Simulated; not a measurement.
**Relaxing carbon (omega (AlB2-type))**

The calculation used DFT, PBE, plane waves (420 eV) with PAW, scalar-relativistic.

k-point mesh 11×11×15, Fermi-Dirac smearing 0.1 eV, no spin polarisation. Cell and atoms relax.

Starting structure:

```
CELL_PARAMETERS angstrom
3.34383 0.00000 0.00000
-1.67191 2.89584 0.00000
0.00000 0.00000 2.04977
ATOMIC_POSITIONS crystal
C 0.00000 0.00000 0.00000
C 0.33333 0.66667 0.50000
C 0.66667 0.33333 0.50000
```

What cell does the relaxation end in?

P6/mmm with a = 6.311 Å, c = 1.284 Å (c/a = 0.203); 14.77 Å³ per atom against 6.62 at the start (123.2 %).

The cell has left the omega (AlB2-type) structure type; it ends in P6/mmm.

How much energy does the relaxation gain?

3277.5 meV per atom.

Timing: the PBE relaxation behind this (3 atoms in its input) took 2 min (wall time) on one thread of Intel Xeon Platinum 8259CL (Skylake/Cascade Lake). The host was shared, and the program was a development build.
